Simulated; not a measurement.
Computed with an electronic-structure code, DFT PBE, scalar-relativistic, plane waves, PAW. All cells share a 420 eV cutoff and Γ-centred k meshes spaced at most about 0.3 Å⁻¹ (about 0.25 or finer for metals, 2π included). No spin polarisation.

These are static total energies at zero pressure.

Two relaxed structures of Sc₅S:

A.

```yaml
crystal:
  lattice:
    - [3.39635, 0.00000, 0.00000]
    - [-1.69817, 2.94132, 0.00000]
    - [0.00000, 0.00000, 13.76118]
  atoms:
    - { symbol: Sc, position: [0.33333, 0.66667, 0.87502] }
    - { symbol: Sc, position: [0.33333, 0.66667, 0.12498] }
    - { symbol: Sc, position: [0.00000, 0.00000, 0.31504] }
    - { symbol: Sc, position: [0.33333, 0.66667, 0.50000] }
    - { symbol: Sc, position: [0.00000, 0.00000, 0.68496] }
    - { symbol: S, position: [0.00000, 0.00000, 0.00000] }
```

B.

```yaml
crystal:
  lattice:
    - [3.40800, 0.00000, 0.00000]
    - [-1.70400, 2.95141, 0.00000]
    - [0.00000, 0.00000, 13.77904]
  atoms:
    - { symbol: Sc, position: [0.66667, 0.33333, 0.88284] }
    - { symbol: Sc, position: [0.33333, 0.66667, 0.11716] }
    - { symbol: Sc, position: [0.33333, 0.66667, 0.68974] }
    - { symbol: Sc, position: [0.66667, 0.33333, 0.31026] }
    - { symbol: Sc, position: [0.00000, 0.00000, 0.50000] }
    - { symbol: S, position: [0.00000, 0.00000, 0.00000] }
```

Problem. Which form is favoured at zero pressure, and by what margin per atom?

Solution. They are level within the accuracy (1 meV/atom apart, with B the lower in these runs). A has space group P-6m2 (No. 187), 22.9 Å³/atom and no gap on its mesh; B has space group P-3m1 (No. 164), 23.1 Å³/atom and no gap. Counting Sc atoms around S (those within 1.25 times the shortest such distance or 1.15 times the sum of covalent radii), A and B both have S 6. Both come from invented guesses.

For metals, differences of a few meV/atom aren't resolved. A magnetic state wasn't ruled out in cells without spin, among them P-6m2, P-3m1. Cells relaxed within their symmetry can be saddle points.
